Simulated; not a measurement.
Method: DFT PBE, scalar-relativistic, plane waves, PAW. Plane waves to 420 eV, a 12×12×12 mesh through Γ for the 10-atom cell and 0.10 eV Gaussian smearing; no spin polarisation.

Formation energies are uncorrected and refer to the elements' standard structures at the same level. The references include crystalline Hg.

Task: Suggest a trial structure for a tetragonal metal made of Cd, Hg and S, with a formation energy near −0.35 eV/atom and about 27 Å³ per atom, in a cell of 10 atoms.

Result: Cd2Hg3S5, space group I-4m2 (No. 119). Cd has 4 S at 2.57 Å; Hg on a site of symmetry 2mm is surrounded by 4 S at 2.59 Å; Hg on a site of symmetry -4m2 has 4 S at 2.59 Å; around S on a site of symmetry 2mm lie 2 Cd at 2.57 Å and 2 Hg at 2.59 Å; 2 more sites not described.

```cif
data_structure
_symmetry_space_group_name_H-M 'P 1'
_symmetry_Int_Tables_number 1
_cell_length_a 15.1822
_cell_length_b 15.1822
_cell_length_c 15.1822
_cell_angle_alpha 164.016
_cell_angle_beta 164.016
_cell_angle_gamma 22.680
_cell_volume 265.32
loop_
_atom_site_label
_atom_site_type_symbol
_atom_site_fract_x
_atom_site_fract_y
_atom_site_fract_z
_atom_site_occupancy
Cd1 Cd 0.90028 0.90028 0.00000 1
Cd2 Cd 0.09972 0.09972 0.00000 1
Hg1 Hg 0.69947 0.69947 0.00000 1
Hg2 Hg 0.30053 0.30053 0.00000 1
Hg3 Hg 0.50000 0.50000 0.00000 1
S1 S 0.35114 0.85114 0.50000 1
S2 S 0.94941 0.44941 0.50000 1
S3 S 0.55059 0.05059 0.50000 1
S4 S 0.14886 0.64886 0.50000 1
S5 S 0.75000 0.25000 0.50000 1
```

The volume per atom is 26.53 Å³, the density is 6.18 g/cm³ and the formation energy is −0.35 eV/atom. The gap on the 12×12×12 mesh of the 10-atom cell is 0.06 eV by band count, less than the smearing, so the run treats it as a metal.

It was reached by relaxing an invented guess, and it needn't be the stable form of this composition. Other answers may fit too; this one was computed.

Spin–orbit coupling, which can matter for Hg, is left out. The reference form of S is held partly by dispersion forces, which this level lacks. A later test with randomly moved atoms came back to the same energy, though modes that don't fit the test's cell weren't probed.

Wall time of the runs with 10 atoms in the input, where recorded: PBE single point, 18 s; PBE cell relaxation (2 runs), 67 s to 7.3 min each. They ran on 4 threads of Intel Xeon at 2.5 GHz (Skylake/Cascade Lake). Launch command: `dft run input.yaml --threads 4 --pin off --max-ram 8192MiB --backend cpu --events-out ev --progress --plain --runs-dir out`. This isn't a like-for-like benchmark. The hosts were shared, and the program was a development build.
